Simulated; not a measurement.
**Calculated electric field gradients for WO3 at a changed volume**

The cell is a COD entry, relaxed with PBE at fixed cell and then changed (volume scaled by 1.06, ions relaxed).

Space group P4/ncc:1 (No. 130); a = 5.3922, c = 8.0168 Å.

```
site  Wyckoff  site symmetry       x       y       z
   W       4c            4..  0.5000  0.0000  0.2817
  O5       8f            ..2  0.2490  0.7510  0.2500
 O13       4c            4..  0.5000  0.0000  0.0006
```

One atom of each set is listed.

The numbers come from a DFT calculation (PBE, plane waves and PAW, scalar-relativistic, 420 eV cutoff, Γ-centred 5×5×3 k-points, Fermi–Dirac smearing 0.02 eV).

Conventions: |V_zz| ≥ |V_yy| ≥ |V_xx|, η = (V_xx − V_yy)/V_zz, C_Q = eQV_zz/h.

O-17: I = 5/2, Q = -25.58 mb. Nuclear quadrupole moments: year-2017 set (Pyykkö).

```csv
site,atoms,first shell,V_zz (10²¹ V/m²),η,C_Q (MHz)
W,4,6 O at 1.75–2.25 Å,19.69,0.00,–
O5,8,"2 W at 1.92 Å, angle 180°",5.16,0.31,-3.19
O13,4,"2 W at 1.75–2.25 Å, angle 180°",1.86,0.00,-1.15
```

An axis of threefold or higher order runs through W and O13, so V_zz lies along it and η is zero. At O5 V_zz points along the line of its two bonds (within 12°).

W has no stable isotope with a ground-state quadrupole moment in the table, so no C_Q is given.

Without spin–orbit coupling the gradients at and beside W can be off by some per cent, at some sites by more.

The relaxation (6 steps) took 28 s of wall time (92 s of CPU time) and 0.88 GiB at its peak, on 4 threads of Intel Xeon Platinum 8259CL CPU @ 2.50GHz (Skylake/Cascade Lake) (x86_64; 16 cores open to the job, memory cap 8.0 GiB, no GPU), a shared host with a load of 0.7 a core.
